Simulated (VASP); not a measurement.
Crystal: Lu2Se3.

```
Lu Se
1.0
     4.05058    0.00000    0.00000
    -2.02529    3.50791    0.00000
     0.00000    0.00000   10.60520
Lu Se
2 3
Direct
  0.66667 0.33333 0.17519
  0.33333 0.66667 0.82481
  0.66667 0.33333 0.69599
  0.33333 0.66667 0.30401
  0.00000 0.00000 0.00000
```

The cell was built by a generator and needn't be a form met in nature.

Base run:

```yaml
Program: VASP 6.6.1
Functional: PBEsol
Potentials_or_basis: VASP PAW PBE potentials, release 64 (Lu, Se)
Cutoff: 520 eV
k_mesh: 6 × 6 × 3
Occupations: fermi-dirac, width 0.05 eV
Spin: no spin polarisation
```

Its results: band gap on the k mesh 1.85 eV, indirect (least direct gap 2.44 eV); pressure -2.2 GPa; largest force 0.232 eV/Å.

**Question.** The run is repeated on the same cell with these changes: functional from PBEsol to RPBE. What comes out?

**Answer.** Band gap on the k mesh 2.01 eV, indirect (least direct gap 2.65 eV); pressure 2.0 GPa; largest force 0.204 eV/Å.

RPBE binds less tightly than PBEsol, so the same cell stands under more pressure.

Caveats: the PAW data sets were made with another functional, which shifts forces and pressure a little; spin-orbit coupling is left out, which moves the levels of the heavy elements; this functional lacks dispersion, which binds the layers, so the pressure and a relaxed spacing across them are unreliable.

Wall time of the runs with 5 atoms in the input: PBEsol band structure, 9.7 min; RPBE band structure, 9.7 min. They ran on one MPI rank of Intel Xeon Platinum 8488C (Sapphire Rapids). Launch command: `mpirun -np 1 vasp_std > vasp.out`. Each time covers all that its run computed. The hosts were shared, so the times are rough.
